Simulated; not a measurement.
Computed with DFT PBE, scalar-relativistic, plane waves, PAW. Cutoff 420 eV, Γ-centred meshes of about 0.25 Å⁻¹ or finer for metals and 0.3 Å⁻¹ for insulators (2π included), Gaussian smearing. No spin polarisation.

Relaxed structures of Li₆ZrN, with energies over the first row. Coordination counts Li or Zr atoms around N (for each partner element, those within 1.25 times its shortest distance or 1.15 times the sum of covalent radii, where it is the nearest in units of that sum or under 1.3; a plus sign parts groups by distance over the sum of covalent radii).

```
#    form                                   sites  V (Å³/atom)  coordination  ΔE (meV/atom)
1  P4/nmm  Li 2c, 2c, 2c, 2c, 2c, 2c; Zr 2c; N 2c         18.0           N 6              0
2  I4/mmm              Li 4e, 4e, 4e; Zr 2a; N 2b         17.5         N 4+2             54
```

A further structure, relaxed alike:

```
CELL_PARAMETERS angstrom
-3.78797 3.78797 2.22920
3.78797 -3.78797 2.22920
3.78797 3.78797 -2.22920
ATOMIC_POSITIONS crystal
Li 0.68239 0.68239 0.36479
Li 0.31761 0.31761 0.63521
Li 0.68239 0.31761 0.00000
Li 0.31761 0.68239 0.00000
Li 0.75000 0.25000 0.50000
Li 0.25000 0.75000 0.50000
Zr 0.00000 0.00000 0.00000
N 0.50000 0.50000 0.00000
```

Problem. Place it among the others.

Solution. It is the highest, 312 meV/atom above row 1, with space group I4/mmm (No. 139) and 16.0 Å³/atom. Counting Li or Zr atoms around N, this cell and row 1 both have N 6. Li on a site of symmetry m2m has 1 N at 1.95 Å, 4 Li at 2.66–2.76 Å, 2 Zr at 2.96 Å and 4 Li at 2.99 Å; Li on a site of symmetry -4m2 is surrounded by 2 Li at 2.23 Å; Zr is surrounded by 2 N at 2.23 Å, 8 Li at 2.96 Å and 4 Li at 3.40 Å; N has 4 Li at 1.95 Å and 2 Zr at 2.23 Å.

Trial moments fell under 0.15 μB along the way in P4/nmm and I4/mmm; another start might hold them. With atoms moved at random, row 1 came back. Row 2 and the further cell had no clear such test and can be saddle points.

Wall times with 8 to 16 atoms in the input, where recorded: PBE single point (3 runs), 12 to 49 s each; PBE cell relaxation (3 runs), 37 s to 6.3 min each. They ran on one thread of Intel Xeon Platinum 8259CL (Skylake/Cascade Lake). Launch command: `dft run input.yaml --threads 1 --pin off --max-ram 2560MiB --backend cpu --events-out ev --progress --plain --runs-dir out`. Each time covers all that its run computed. The hosts were shared, and the program was a development build.
